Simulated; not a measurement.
# ThAs (PtS type): other levels of theory at one geometry

One table from this session's results is given with a row withheld; the runs are named, their logs left out.

Method: DFT at several levels, plane waves, PAW.

1 further run of the same task is left out (it didn't finish).

### The structure to begin with

Symmetry: P4_2/mmc, No. 131, tetragonal system. Conventional cell: a = 4.310 Å, b = 4.310 Å, c = 7.677 Å, α = 90.00°, β = 90.00°, γ = 90.00°. Around Th (site symmetry mmm) lie 4 As at 2.89 Å. As (site symmetry -4m2) is surrounded by 4 Th at 2.89 Å.

Coordinates:

```
Th As
1.0
     4.30957    0.00000    0.00000
     0.00000    4.30957    0.00000
     0.00000    0.00000    7.67682
Th As
2 2
Direct
  0.00000 0.50000 0.00000
  0.50000 0.00000 0.50000
  0.00000 0.00000 0.25000
  0.00000 0.00000 0.75000
```

An earlier run at PBE left this cell at 35.644 Å³/atom and 0.00 GPa (8×8×6 mesh), no gap.

Levels to run: PBE+SOC; r²SCAN; PBEsol; LDA. Hardware: 2 threads of Intel Xeon 6975P-C (Granite Rapids), shared host.

Set-up of the first run:

The input, input.yaml:

```yaml
crystal:
  lattice:
    - [4.3095718288, 0.0, 0.0]
    - [0.0, 4.3095718288, 0.0]
    - [0.0, 0.0, 7.6768169667]
  atoms:
    - { symbol: Th, position: [0.0, 0.5, 0.0] }
    - { symbol: Th, position: [0.5, 0.0, 0.5] }
    - { symbol: As, position: [0.0, 0.0, 0.25] }
    - { symbol: As, position: [0.0, 0.0, 0.75] }
basis:
  ecutwfc: 420
  ecutrho_ratio: 4
kpoints:
  mp_grid: { grid: [8, 8, 6] }
hamiltonian:
  xc: pbe
scf:
  occupations: { method: gaussian, width: 0.05 }
output:
  forces: true
  stress: true
  eigenvalues: true
  populations: true
  hubbard: { sites: [{ species: Th, l: f }] }
  dos: { projected: true, de: 0.02 }
  write_density: true
  write_potential: true
  elf: true
  volumetric_format: npy
magnetization:
  noncollinear: true
  spin_orbit: true
```

The run is started by

```bash
> dft run input.yaml --threads 2 --pin off --max-ram 3072MiB --backend cpu --events-out ev --progress --plain --runs-dir out
```

Among the steps run: PBE+SOC; r²SCAN; PBEsol; LDA.

One of the session's tables, all rows but one given; the rest of the session is left out.

```
  level  pressure (GPa)
    PBE             0.0
    LDA            -3.4
 PBEsol            -2.3
PBE+SOC            -0.2
 r²SCAN               ?
```

Q: Estimate the row for r²SCAN from the others.

As computed: pressure (GPa): 0.1. In the column «pressure (GPa)» it is the highest.

The pressure runs from -3.4 GPa (LDA) to 0.1 GPa (r²SCAN); a negative pressure means that level wants a smaller cell, a positive one a larger cell. Total energies of different levels have different zeros and can't be compared.
